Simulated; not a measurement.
The system is ZnP.

```
Zn P
1.0
     3.41939    0.00000    0.00000
     0.00000    3.41939    0.00000
     0.00000    0.00000    3.41939
Zn P
1 1
Direct
  0.00000 0.00000 0.00000
  0.50000 0.50000 0.50000
```

The cell was built by a generator and needn't be a form met in nature.

A run of the program on this cell left the log below. Logs are shortened: lines on timing, memory, paths and dates and some standing lists are left out, and cuts for length are marked.

```text
Warning: RAYON_NUM_THREADS=2 ignored (pool sized by the plan → 2); use --threads N
scf.n_extra_bands = 6 over 9 filled bands (N_el = 17.0): the run solves 15 bands
Engine: dft, aarch64-unknown-linux-gnu
Pseudopotentials: kind: paw
Pseudopotential: Zn, paw, valence charge 12, recommended cutoff 500 eV (meta_gga), Zn.paw
Pseudopotential: P, paw, valence charge 5, recommended cutoff 500 eV (meta_gga), P.paw
Functional definition: r2SCAN
  parameter k0 = 0.174
  parameter k1 = 0.065
  parameter a1 = 4.9479
  exchange = r2scan_x(k0 = k0, k1 = k1, a1 = a1)
  correlation = r2scan_c
Crystal: 2 atoms, lattice volume = 39.980 Å³
Basis set: ecut = 500 eV, 1021 PW (Γ), exchange–correlation on 100×100×100 points (64 copies of the dense FFT grid, shifted against one another)
Bands: 15, of which v1, the nominal top of the filled ones, is band 9 counted from 1 (8 counted from 0)
Symmetry: 48 space group operations
Space group: Pm-3m (ITA 221), of the structure as read, at distance tolerance 3.4e-5 Å
k-points: 35 of 512
Non-local potential: Zn, projectors of the file, l = 0: 2, l = 1: 2, l = 2: 3, l = 3: 1
Non-local potential: P, projectors of the file, l = 0: 2, l = 1: 2, l = 2: 2
PAW form: soft (Blöchl's): semilocal exchange-correlation on the pseudo side does not see the compensation charge
PAW frozen core: Zn, regenerated for the run's functional (the file was generated under x = pbe(κ = 0.804, μ = 0.2195149727645171), c = pbe(β = 0.06672455060314922))
PAW frozen core: P, regenerated for the run's functional (the file was generated under x = pbe(κ = 0.804, μ = 0.2195149727645171), c = pbe(β = 0.06672455060314922))
PAW one-centre angular grid: Zn, 590 points (default); XC on 261 of its mesh's 2673 points in the sphere
PAW one-centre angular grid: P, 302 points (default); XC on 160 Gauss nodes
Initial density: superposition of atomic densities (neutral atoms: chi_scale 0, normalization atom), corrected by the library's trained network
Initial wavefunctions: pseudopotential atomic-orbital guess
Functional: x = r2scan, c = r2scan; τ floored in thin density (d = 2e-4 eV/Å³)
SCF iter   1: F=—  HF=-4083.359885 eV  |F-HF|=—  |Δ(HF+E_count)|=         —  Δρ=1.64e-2  dr2=5.07e-2  dr2_τ=1.09e-3  ethr=1.77e-3  ⟨swp⟩=5.9  Hψ=3013  notcnv=0  defer=11
preconditioner: auto → none  [metal: Δε(μ)=0.066 eV  Ē_g=13.318 eV  σ=0.050 eV  W_gap=0.31  n_scr=6 (ndim 8)  ℏωp=24.2 eV  f_vac=0.000  D(μ)=1.15/eV (n_scr^D=6)  sad-step TF]
SCF iter   2: F=—  HF=-4083.351682 eV  |F-HF|=—  |Δ(HF+E_count)|=   8.20e-3  Δρ=2.49e-3  dr2=2.44e-3  dr2_τ=2.52e-4  ethr=2.98e-4  ⟨swp⟩=2.3  Hψ=1271  notcnv=0  defer=41
SCF iter   3: F=—  HF=-4083.350654 eV  |F-HF|=—  |Δ(HF+E_count)|=   1.03e-3  Δρ=2.99e-3  dr2=1.80e-3  dr2_τ=9.56e-6  ethr=1.43e-5  ⟨swp⟩=2.0  Hψ=910  notcnv=0  defer=41
SCF iter   4: F=—  HF=-4083.350607 eV  |F-HF|=—  |Δ(HF+E_count)|=   4.72e-5  Δρ=8.63e-4  dr2=2.56e-4  dr2_τ=2.53e-6  ethr=1.06e-5  ⟨swp⟩=2.0  Hψ=748  notcnv=0  defer=41
SCF iter   5: F=—  HF=-4083.350589 eV  |F-HF|=—  |Δ(HF+E_count)|=   1.85e-5  Δρ=1.37e-4  dr2=7.13e-6  dr2_τ=9.17e-8  ethr=1.51e-6  ⟨swp⟩=2.1  Hψ=666  notcnv=0  defer=41
SCF iter   6: F=—  HF=-4083.350595 eV  |F-HF|=—  |Δ(HF+E_count)|=   6.39e-6  Δρ=3.37e-5  dr2=6.96e-7  dr2_τ=9.89e-9  ethr=4.19e-8  ⟨swp⟩=2.0  Hψ=790  notcnv=0  defer=41
SCF iter   7: F=-4083.350595 eV  HF=-4083.350595 eV  |F-HF|=5.16e-8  |Δ(HF+E_count)|=   3.15e-7  Δρ=6.66e-6  dr2=1.31e-8  dr2_τ=2.21e-10  ethr=5.88e-10  ⟨swp⟩=13.7  Hψ=3958  notcnv=0
SCF 1 converged in 7 iterations: F = -4083.350595 eV  dr2 = 1.31e-8
  greatest PAW one-centre occupation: 0.985 electrons in one spin orbital (limit 2), on the Zn atom at site 0 (counted from 0), in its partial waves of l = 2
NSCF: frozen V_eff on 86 k-points
SCF converged after 7 iterations
Free energy (F): -4083.350595 eV
Harris-Foulkes:  -4083.350595 eV  (|F-HF|=5.16e-8)
Internal energy: -4083.340685 eV  (E = F + TS)
E sigma→0 (E₀):  -4083.345640 eV
Entropy (-TS):   -0.009911 eV (-4.955 meV/atom)
Fermi energy:    6.887968 eV
--- Per-component energies (eV) ---
  E_band       = 10.908832
  E_kinetic    = 192.784440
  E_local      = -1915.202845  (includes V_loc(G=0)·N_el)
  E_nonlocal   = 651.999278
  E_hartree    = 804.248642
  E_xc         = -177.449785
  E_vxc        = -111.918167  (∫ρ·V_xc dr)
  E_paw        = -2427.183898  (= ΣΔE_a)
  E_vpaw       = -420.910163  (= ΣTr[D̂ρ^β])
  E_aug_tail   = -0.000032  (compensation charges beyond the density's cutoff)
  E_vtau       = 5.659622  (kinetic-family band-sum trace: ∫τ·v_τ [+ j·A + Jᵃ·Aᵃ] dr)
  E_ewald      = -1212.263024
  E_core_change = -0.273461  (= ΣΔE_core)
  E_smearing   = -0.009911  (= −TS)
  E_closure    = 0.000000  (closes the sum)
  Σ components = -4083.350595   (vs F -4083.350595, Δ=0.00e0)
--- Forces (eV/Å), atoms counted from 1 ---
  atom   1  Zn     0.00000000    -0.00000000    -0.00000000
  atom   2  P      0.00000000    -0.00000000    -0.00000000
  max |Σ_I F_I| component: 7.23e-31 eV/Å
--- Stress (GPa, compression-positive) ---
      -13.440061      -0.000000       0.000000
       -0.000000     -13.440061       0.000000
        0.000000       0.000000     -13.440061
  P = ⅓ Tr σ = -13.4401 GPa (-134.401 kbar)
--- Band table (eV; the first three rows and the last of 35) ---
  k-point 0: bands = ["-5.4220", "-0.4373", "-0.4373", "-0.2077", "-0.2077", "-0.2077", "6.6550", "6.6550", "6.6550", "6.9737", "12.7321", "12.7321", "18.3222", "18.3222", "18.3222"]
  k-point 1: bands = ["-5.2613", "-0.4320", "-0.4212", "-0.2266", "-0.2266", "-0.2058", "4.8608", "6.8159", "6.8159", "8.1912", "12.8800", "13.6442", "17.2301", "17.2301", "17.6482"]
  k-point 2: bands = ["-4.8091", "-0.4192", "-0.3996", "-0.2712", "-0.2712", "-0.2014", "2.8835", "7.2523", "7.2523", "9.1376", "13.3020", "14.3490", "15.4702", "15.4702", "17.8557"]
  k-point 34: bands = ["-1.5513", "-0.5843", "-0.5843", "-0.5843", "-0.1131", "-0.1131", "5.0074", "5.0074", "5.0074", "8.1929", "8.2968", "8.2968", "8.2968", "24.9196", "24.9196"]
```

**Question.** What input gives this log?

**Answer.** Band structure with r2SCAN, no spin polarisation. The files as run (others can give the same):

input.yaml
```yaml
crystal:
  lattice:
    - [3.41938516, 0.0, 0.0]
    - [0.0, 3.41938516, 0.0]
    - [0.0, 0.0, 3.41938516]
  atoms:
    - { symbol: Zn, position: [0.0, 0.0, 0.0] }
    - { symbol: P, position: [0.5, 0.5, 0.5] }
hamiltonian:
  xc: r2scan
  pseudopotentials: { kind: paw }
kpoints:
  mp_grid: { grid: [8, 8, 8] }
  band_path:
    path:
      - [[0.0, 0.0, 0.0], [0.0, 0.5, 0.0], [0.5, 0.5, 0.0], [0.0, 0.0, 0.0], [0.5, 0.5, 0.5], [0.0, 0.5, 0.0]]
      - [[0.5, 0.5, 0.0], [0.5, 0.5, 0.5]]
    npoints: 14
scf:
  occupations: { method: fermi_dirac, width: 0.05 }
  n_extra_bands: 6
output:
  forces: true
  stress: true
  eigenvalues: true
  fatbands: false
  write_density: true
  write_potential: true
  elf: true
  volumetric_format: npy
```

Potentials or basis: built-in PAW.
The run is started by
```console
$ dft run input.yaml --threads 2 --pin off --max-ram 5632MiB --backend cpu --events-out ev --progress --plain --runs-dir out
```

Caveat: the PAW data sets come from PBE, with cores solved anew for the run's functional, which leaves a small shift of forces and pressure.

The r2SCAN band structure behind this (2 atoms in its input) took 3.4 s on 2 threads of Arm Neoverse V2, with a peak memory of 0.37 GiB. The host was shared, and the program was a development build.
